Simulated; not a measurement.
**Al4Ni3Pd: balancing the decomposition**

These are results of an electronic-structure code, DFT PBE, scalar-relativistic, plane waves, PAW, not measurements. Settings: cutoff 420 eV, Γ-centred meshes spaced at most about 0.3 Å⁻¹, and about 0.25 Å⁻¹ or finer for metals (2π included), Gaussian smearing. No spin polarisation.

Energies over the elements count from the elements' standard structures at the same level, with no fitted energy shifts.

Temperature and zero-point effects are left out. For metals, differences of a few meV/atom aren't resolved. A magnetic state wasn't ruled out in cells without spin, among them Al4Ni3Pd P4/mmm.

A trial structure of Al4Ni3Pd (reached from: Ni/Pd ordered on a cell of AlPd; relaxed: space group P4/mmm (No. 123), a = 5.885 Å, c = 2.946 Å) has a formation energy of -0.689 eV/atom. At its composition the lowest mixture among the elements and 17 reference phases computed alike (others may be missing) consists of these:

```
        phase             source  ΔE_f (eV/atom)
AlNi (P4/mmm)  Materials Project          -0.653
 AlPd (P2_13)  Materials Project          -0.901
```

Task: Write the balanced decomposition and find its energy per atom, per formula unit and per mole of formula units.

Result: Balancing Al, Ni and Pd gives Al4Ni3Pd → 3 AlNi + AlPd. The left side holds 8 atoms, and the products take 6/8 (AlNi) and 2/8 (AlPd) of them. The mixture therefore lies at 6/8 × (-0.653) + 2/8 × (-0.901) = -0.715 eV/atom. The reaction energy is -0.715 − (-0.689) = -0.026 eV/atom. Times 8 atoms that is -0.208 eV per Al4Ni3Pd, and times 96.485 it is -20 kJ per mole of Al4Ni3Pd. Decomposition is downhill, so the trial structure is unstable against this mixture. A margin this small is within the errors of the functional.
